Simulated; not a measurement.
**BaAlGeH, a strained cell with displaced atoms**

```xyz
8
Lattice="6.3646 3.6605 -0.0414 -2.1418 3.6956 0.0533 -0.0569 0.0410 5.1693" Properties=species:S:1:pos:R:3 pbc="T T T"
Ba    6.1684    3.7849    5.0094
Ba    2.2118    3.5856    0.2010
Al   -0.0872    4.8941    2.6614
Al    4.2565    5.0686    2.6168
Ge    0.1418    2.4098    2.3634
Ge    2.2969    6.1155    2.4325
H     2.2018    1.3309    4.3665
H     4.2441    5.0657    4.4540
```

Method: a composed functional ({exchange: r2scan, correlation: pbesol}), no spin polarisation; PAW, plane waves to 500 eV, 3×4×4 (shifted by 0, 0, 0.5 steps) mesh, fermi-dirac occupations (width 0.1 eV), atoms fixed.

Charges: Bader charges in e: Ba +1.29, Al +1.94, Ge -2.48 to -2.37, H -0.81. In the mean Al gives up most and Ge takes most.
Electronic structure: The gap on the k mesh is 0.93 eV; the mesh may miss the band edges, so the true gap of this level can be smaller.
Stress: The pressure is 5.4 GPa (compression positive), so with the atoms held at these fractions the cell would first expand; the forces are large, so a full relaxation may end otherwise. The principal stresses 1.5, 3.0, 11.6 GPa differ, so its shape would change too.
Forces: The largest is on Ge6: 3.45 eV/Å, components (-3.01, 1.63, -0.39). It makes 178° with the line to a nearest neighbour, Al4 at 2.23 Å, pointing away from it.

Origin: a strained cell with displaced atoms, so it need not be a known compound. Caveats: an odd or shifted mesh can miss the band edges, so this level's true gap may be smaller; atoms or cell far from equilibrium.

Time and hardware: the run behind this (8 atoms in its input) took 2.5 min on one thread (processor not recorded). The program was a development build.
